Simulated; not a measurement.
All numbers below come from DFT PBE, scalar-relativistic, plane waves, PAW. Settings: cutoff 420 eV, Γ-centred meshes spaced at most about 0.3 Å⁻¹, and about 0.25 Å⁻¹ or finer for metals (2π included), Gaussian smearing. Cells run with spin keep no moment; the others have no spin polarisation.

Each guess is relaxed in cell and atoms at zero pressure, on a coarse mesh first where it starts far from rest and then on a converged one. The steps can't lower the symmetry of the start, but it can rise. Energies are static (0 K, no zero-point motion).

Two unrelaxed guesses for ZrTi3C2:

Guess 1.

```yaml
crystal:
  lattice:
    - [4.82416, 0.00000, 0.00000]
    - [-2.41208, 4.17785, 0.00000]
    - [0.00000, 0.00000, 4.46239]
  atoms:
    - { symbol: Zr, position: [0.00000, 0.00000, 0.50000] }
    - { symbol: Ti, position: [0.50000, 0.00000, 0.50000] }
    - { symbol: Ti, position: [0.00000, 0.50000, 0.50000] }
    - { symbol: Ti, position: [0.50000, 0.50000, 0.50000] }
    - { symbol: C, position: [0.33333, 0.66667, 0.67573] }
    - { symbol: C, position: [0.66667, 0.33333, 0.32427] }
```

Guess 2.

```yaml
crystal:
  lattice:
    - [4.21181, 0.00000, 0.00000]
    - [0.00000, 4.21181, 0.00000]
    - [0.00000, 0.00000, 5.34202]
  atoms:
    - { symbol: Zr, position: [0.50000, 0.50000, 0.00000] }
    - { symbol: Ti, position: [0.00000, 0.50000, 0.50000] }
    - { symbol: Ti, position: [0.50000, 0.00000, 0.50000] }
    - { symbol: Ti, position: [0.00000, 0.00000, 0.00000] }
    - { symbol: C, position: [0.00000, 0.00000, 0.66418] }
    - { symbol: C, position: [0.00000, 0.00000, 0.33582] }
```

Question: Which guess leads to the lower structure, and by how much?

Answer: Guess 2 ends lower, by 144 meV/atom. Guess 1: P-3m1 at 15.0 Å³/atom → P6/mmm at 14.2 Å³/atom; Guess 2: P4/mmm at 15.8 Å³/atom → P4/mmm at 15.2 Å³/atom. Counting C atoms around Ti and Zr (those within 1.25 times the shortest such distance or 1.15 times the sum of covalent radii, 1.27 where that leaves under three; the shortest distance is added where it exceeds 1.18 times the sum of covalent radii; a slash parts the counts of unlike sites), the end of guess 1 has Zr 12 from 3.7 Å, Ti 4 and the end of guess 2 has Zr 8 from 3.5 Å, Ti 2/4. The end of guess 2 holds C–C pairs (shortest 1.37 Å); in the end of guess 1 the shortest C–C distance is 2.91 Å. End of guess 1. Conventional cell: a = 5.804 Å, c = 2.914 Å. Zr is surrounded by 6 Ti at 2.90 Å and 2 Zr at 2.91 Å; Ti has 4 C at 2.22 Å, 6 Ti at 2.90–2.91 Å and 2 Zr at 2.90 Å; C has 6 Ti at 2.22 Å. End of guess 2. Conventional cell: a = 4.149 Å, c = 5.288 Å. Around Zr lie 4 Ti at 2.93 Å and 8 Ti at 3.36 Å; Ti on a site of symmetry mmm has 4 C at 2.18 Å, 4 Ti at 2.93 Å, 4 Ti at 3.36 Å and 4 Zr at 3.36 Å; C is surrounded by 1 C at 1.37 Å, 1 Ti at 1.96 Å and 4 Ti at 2.18 Å; 1 more site not described.

Ends held by symmetry can be saddle points. Neither end is the lowest form computed: that has space group P4/mmm (No. 123) and lies 0.35 eV/atom below the better end. Some types were kept out of the candidates beforehand, so the set may lack a known form.
